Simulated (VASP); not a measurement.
A run of VASP 6.6.1:

POSCAR

```
MgSe
1.0
    3.4298717665      0.0000000000      0.0000000000
    0.0000000000      3.4298717665      0.0000000000
    0.0000000000      0.0000000000      3.4298717665
Mg Se
1 1
Direct
    0.0000000000      0.0000000000      0.0000000000
    0.5000000000      0.5000000000      0.5000000000
```

INCAR.step1

```
SYSTEM = MgSe
ALGO = Normal
EDIFF = 1E-5
ENCUT = 520
GGA = PE
ISIF = 2
ISMEAR = -1
LASPH = .True.
LCHARG = .False.
LREAL = .False.
LWAVE = .True.
NBANDS = 11
NELM = 100
PREC = Accurate
SIGMA = 0.02
```

INCAR.step2

```
SYSTEM = MgSe
ALGO = Normal
EDIFF = 1E-7
ENCUT = 520
GGA = PE
HFSCREEN = 0.2079
ISIF = 2
ISMEAR = -1
ISTART = 1
LASPH = .True.
LCHARG = .False.
LHFCALC = .True.
LREAL = .False.
LWAVE = .False.
NBANDS = 11
NELM = 100
PREC = Accurate
PRECFOCK = Normal
SIGMA = 0.02
```

File KPOINTS:

```
k-points
0
Gamma
  4 4 4
  0 0 0
```

Potentials or basis: VASP PAW PBE potentials, release 64 (Mg, Se).

The run is started by

```sh
$ cat potpaw_PBE.64/Mg/POTCAR potpaw_PBE.64/Se/POTCAR > POTCAR
$ cp INCAR.step1 INCAR
$ mpirun -np 1 vasp_std > vasp.out
$ cp INCAR.step2 INCAR
$ mpirun -np 1 vasp_std > vasp.out
```

Hardware: 1 thread of Intel(R) Xeon(R) 6975P-C (Granite Rapids) (shared host).

Problem. Estimate the wall time of this run.

Solution. It took 110 s on 1 thread of Intel(R) Xeon(R) 6975P-C (Granite Rapids), on a shared host, peak memory 0.26 GiB. Counts: scf iterations 14, k points 10.
